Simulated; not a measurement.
Input, command and steps of a relaxation.

```yaml
crystal:
  lattice:
    - [7.3344851404, 0.0, 0.0]
    - [0.0, 7.3344851404, 0.0]
    - [0.0, 0.0, 3.6847080063]
  atoms:
    - { symbol: P, position: [0.38, 0.88, 0.0] }
    - { symbol: P, position: [0.12, 0.38, 0.0] }
    - { symbol: P, position: [0.62, 0.12, 0.0] }
    - { symbol: P, position: [0.88, 0.62, 0.0] }
    - { symbol: O, position: [0.0, 0.0, 0.0], spin: 1.58 }
    - { symbol: O, position: [0.5, 0.5, 0.0], spin: 1.58 }
    - { symbol: O, position: [0.18, 0.68, 0.5], spin: 0.41 }
    - { symbol: O, position: [0.32, 0.18, 0.5], spin: 0.41 }
    - { symbol: O, position: [0.82, 0.32, 0.5], spin: 0.41 }
    - { symbol: O, position: [0.68, 0.82, 0.5], spin: 0.41 }
basis:
  ecutwfc: 420
kpoints:
  mp_grid: { grid: [4, 4, 6] }
hamiltonian:
  xc: pbe
scf:
  occupations: { method: gaussian, width: 0.1 }
  lower_state_search: "off"
output:
  forces: true
  stress: true
  eigenvalues: true
  populations: true
magnetization:
  spin_polarized: true
relax:
  adjacent_minimum: "off"
  f_tol: 0.04
  max_steps: 70
  cell: { stress_tol: 0.4 }
```

```bash
dft run input.yaml --threads 1 --pin off --max-ram 2560MiB --backend cpu --events-out ev --progress --plain --runs-dir out
```

Computed with DFT PBE, scalar-relativistic, plane waves, PAW.

Of 18 frames 10 are shown, positions in Å and forces in eV/Å; the SCF threshold varies from step to step. Steps run on the plane waves of an earlier cell, with a Pulay correction in the pressure. The basis is chosen afresh for the last frame, the zero of the energies, and at times for earlier ones too; energy and pressure step there, also at an unchanged geometry. Here that happened at step 16 (4 meV/atom, -0.6 GPa); the frames before carry an error of that size.

```xyz
10
Lattice="7.3345 0.0000 0.0000 0.0000 7.3345 0.0000 0.0000 0.0000 3.6847" Properties=species:S:1:pos:R:3:forces:R:3 pbc="T T T" step=1 free_energy_over_end_meV_per_atom=2394.94 pressure_GPa=-20.08
P     2.7871    6.4543    0.0000    0.5033    0.5033    0.0000
P     0.8801    2.7871    0.0000   -0.5033    0.5033    0.0000
P     4.5474    0.8801    0.0000   -0.5033   -0.5033    0.0000
P     6.4543    4.5474    0.0000    0.5033   -0.5033    0.0000
O     0.0000    0.0000    0.0000    0.0000    0.0000    0.0000
O     3.6672    3.6672    0.0000    0.0000    0.0000    0.0000
O     1.3202    4.9874    1.8424   -0.5409   -0.5409    0.0000
O     2.3470    1.3202    1.8424    0.5409   -0.5409    0.0000
O     6.0143    2.3470    1.8424    0.5409    0.5409    0.0000
O     4.9874    6.0143    1.8424   -0.5409    0.5409    0.0000
10
Lattice="6.6121 0.0000 0.0000 0.0000 6.6121 0.0000 0.0000 0.0000 3.3659" Properties=species:S:1:pos:R:3:forces:R:3 pbc="T T T" step=3 free_energy_over_end_meV_per_atom=1624.60 pressure_GPa=-22.58
P     2.4900    5.7961    0.0000   -0.3661   -0.3661    0.0000
P     0.8160    2.4900    0.0000    0.3661   -0.3661    0.0000
P     4.1221    0.8160    0.0000    0.3661    0.3661    0.0000
P     5.7961    4.1221    0.0000   -0.3661    0.3661    0.0000
O     0.0000    0.0000    0.0000    0.0000    0.0000    0.0000
O     3.3061    3.3061    0.0000    0.0000    0.0000    0.0000
O     1.1034    4.4095    1.6829   -0.8598   -0.8598    0.0000
O     2.2027    1.1034    1.6829    0.8598   -0.8598    0.0000
O     5.5087    2.2027    1.6829    0.8598    0.8598    0.0000
O     4.4095    5.5087    1.6829   -0.8598    0.8598    0.0000
10
Lattice="5.8972 0.0000 0.0000 0.0000 5.8972 0.0000 0.0000 0.0000 3.1124" Properties=species:S:1:pos:R:3:forces:R:3 pbc="T T T" step=5 free_energy_over_end_meV_per_atom=955.59 pressure_GPa=-15.78
P     2.1388    5.0874    0.0000   -1.7727   -1.7727    0.0000
P     0.8097    2.1388    0.0000    1.7727   -1.7727    0.0000
P     3.7583    0.8097    0.0000    1.7727    1.7727    0.0000
P     5.0874    3.7583    0.0000   -1.7727    1.7727    0.0000
O     0.0000    0.0000    0.0000    0.0000    0.0000    0.0000
O     2.9486    2.9486    0.0000    0.0000    0.0000    0.0000
O     0.9089    3.8574    1.5562    0.0026    0.0026    0.0000
O     2.0397    0.9089    1.5562   -0.0026    0.0026    0.0000
O     4.9883    2.0397    1.5562   -0.0026   -0.0026    0.0000
O     3.8574    4.9883    1.5562    0.0026   -0.0026    0.0000
10
Lattice="5.2754 0.0000 0.0000 0.0000 5.2754 0.0000 0.0000 0.0000 2.9732" Properties=species:S:1:pos:R:3:forces:R:3 pbc="T T T" step=7 free_energy_over_end_meV_per_atom=592.56 pressure_GPa=32.23
P     1.7459    4.3836    0.0000   -1.9443   -1.9443    0.0000
P     0.8918    1.7459    0.0000    1.9443   -1.9443    0.0000
P     3.5295    0.8918    0.0000    1.9443    1.9443    0.0000
P     4.3836    3.5295    0.0000   -1.9443    1.9443    0.0000
O     0.0000    0.0000    0.0000    0.0000    0.0000    0.0000
O     2.6377    2.6377    0.0000    0.0000    0.0000    0.0000
O     0.8935    3.5312    1.4866    1.2618    1.2618    0.0000
O     1.7442    0.8935    1.4866   -1.2618    1.2618    0.0000
O     4.3818    1.7442    1.4866   -1.2618   -1.2618    0.0000
O     3.5312    4.3818    1.4866    1.2618   -1.2618    0.0000
10
Lattice="5.7713 0.0000 0.0000 0.0000 5.7713 0.0000 0.0000 0.0000 2.9451" Properties=species:S:1:pos:R:3:forces:R:3 pbc="T T T" step=9 free_energy_over_end_meV_per_atom=86.50 pressure_GPa=8.86
P     1.7129    4.5986    0.0000   -0.2865   -0.2865    0.0000
P     1.1727    1.7129    0.0000    0.2865   -0.2865    0.0000
P     4.0584    1.1727    0.0000    0.2865    0.2865    0.0000
P     4.5986    4.0584    0.0000   -0.2865    0.2865    0.0000
O     0.0000    0.0000    0.0000    0.0000    0.0000    0.0000
O     2.8857    2.8857    0.0000    0.0000    0.0000    0.0000
O     1.0845    3.9702    1.4725   -0.1105   -0.1105    0.0000
O     1.8012    1.0845    1.4725    0.1105   -0.1105    0.0000
O     4.6868    1.8012    1.4725    0.1105    0.1105    0.0000
O     3.9702    4.6868    1.4725   -0.1105    0.1105    0.0000
10
Lattice="5.9647 0.0000 0.0000 0.0000 5.9647 0.0000 0.0000 0.0000 2.8834" Properties=species:S:1:pos:R:3:forces:R:3 pbc="T T T" step=10 free_energy_over_end_meV_per_atom=27.20 pressure_GPa=5.89
P     1.6553    4.6377    0.0000    0.2143    0.2143    0.0000
P     1.3271    1.6553    0.0000   -0.2143    0.2143    0.0000
P     4.3094    1.3271    0.0000   -0.2143   -0.2143    0.0000
P     4.6377    4.3094    0.0000    0.2143   -0.2143    0.0000
O     0.0000    0.0000    0.0000    0.0000    0.0000    0.0000
O     2.9824    2.9824    0.0000    0.0000    0.0000    0.0000
O     1.0239    4.0062    1.4417   -0.3228   -0.3228    0.0000
O     1.9585    1.0239    1.4417    0.3228   -0.3228    0.0000
O     4.9409    1.9585    1.4417    0.3228    0.3228    0.0000
O     4.0062    4.9409    1.4417   -0.3228    0.3228    0.0000
10
Lattice="6.3970 0.0000 0.0000 0.0000 6.3970 0.0000 0.0000 0.0000 2.7239" Properties=species:S:1:pos:R:3:forces:R:3 pbc="T T T" step=12 free_energy_over_end_meV_per_atom=19.97 pressure_GPa=-1.43
P     1.7670    4.9655    0.0000   -0.2198   -0.2198    0.0000
P     1.4315    1.7670    0.0000    0.2198   -0.2198    0.0000
P     4.6300    1.4315    0.0000    0.2198    0.2198    0.0000
P     4.9655    4.6300    0.0000   -0.2198    0.2198    0.0000
O     0.0000    0.0000    0.0000    0.0000    0.0000    0.0000
O     3.1985    3.1985    0.0000    0.0000    0.0000    0.0000
O     1.0676    4.2661    1.3620   -0.1345   -0.1345    0.0000
O     2.1309    1.0676    1.3620    0.1345   -0.1345    0.0000
O     5.3293    2.1309    1.3620    0.1345    0.1345    0.0000
O     4.2661    5.3293    1.3620   -0.1345    0.1345    0.0000
10
Lattice="6.2582 0.0000 0.0000 0.0000 6.2582 0.0000 0.0000 0.0000 2.7759" Properties=species:S:1:pos:R:3:forces:R:3 pbc="T T T" step=14 free_energy_over_end_meV_per_atom=-3.27 pressure_GPa=-0.52
P     1.6559    4.7850    0.0000    0.0031    0.0031    0.0000
P     1.4732    1.6559    0.0000   -0.0031    0.0031    0.0000
P     4.6024    1.4732    0.0000   -0.0031   -0.0031    0.0000
P     4.7850    4.6024    0.0000    0.0031   -0.0031    0.0000
O     0.0000    0.0000    0.0000    0.0000    0.0000    0.0000
O     3.1291    3.1291    0.0000    0.0000    0.0000    0.0000
O     0.9665    4.0956    1.3879   -0.0151   -0.0151    0.0000
O     2.1626    0.9665    1.3879    0.0151   -0.0151    0.0000
O     5.2917    2.1626    1.3879    0.0151    0.0151    0.0000
O     4.0956    5.2917    1.3879   -0.0151    0.0151    0.0000
10
Lattice="6.2503 0.0000 0.0000 0.0000 6.2503 0.0000 0.0000 0.0000 2.7674" Properties=species:S:1:pos:R:3:forces:R:3 pbc="T T T" step=16 free_energy_over_end_meV_per_atom=0.07 pressure_GPa=-0.54
P     1.6539    4.7791    0.0000   -0.0125   -0.0125    0.0000
P     1.4712    1.6539    0.0000    0.0125   -0.0125    0.0000
P     4.5963    1.4712    0.0000    0.0125    0.0125    0.0000
P     4.7791    4.5963    0.0000   -0.0125    0.0125    0.0000
O     0.0000    0.0000    0.0000    0.0000    0.0000    0.0000
O     3.1251    3.1251    0.0000    0.0000    0.0000    0.0000
O     0.9617    4.0868    1.3837    0.0016    0.0016    0.0000
O     2.1634    0.9617    1.3837   -0.0016    0.0016    0.0000
O     5.2886    2.1634    1.3837   -0.0016   -0.0016    0.0000
O     4.0868    5.2886    1.3837    0.0016   -0.0016    0.0000
10
Lattice="6.2397 0.0000 0.0000 0.0000 6.2397 0.0000 0.0000 0.0000 2.7644" Properties=species:S:1:pos:R:3:forces:R:3 pbc="T T T" step=18 free_energy_over_end_meV_per_atom=0.00 pressure_GPa=0.00
P     1.6499    4.7697    0.0000    0.0001    0.0001    0.0000
P     1.4699    1.6499    0.0000   -0.0001    0.0001    0.0000
P     4.5898    1.4699    0.0000   -0.0001   -0.0001    0.0000
P     4.7697    4.5898    0.0000    0.0001   -0.0001    0.0000
O     0.0000    0.0000    0.0000    0.0000    0.0000    0.0000
O     3.1198    3.1198    0.0000    0.0000    0.0000    0.0000
O     0.9575    4.0773    1.3822   -0.0008   -0.0008    0.0000
O     2.1624    0.9575    1.3822    0.0008   -0.0008    0.0000
O     5.2822    2.1624    1.3822    0.0008    0.0008    0.0000
O     4.0773    5.2822    1.3822   -0.0008    0.0008    0.0000
```

The start puts this composition into another compound's structure type, which needn't suit it. The cell shrinks from 19.8 to 10.8 Å³ an atom, so the end can be far from any stable crystal. At the end the space group is P4/mbm (tolerance 0.05 Å).

The run took 7.1 min on 1 thread of Intel(R) Xeon(R) CPU @ 2.60GHz (Ice Lake), on a shared host, peak memory 0.67 GiB.

The k mesh is coarse.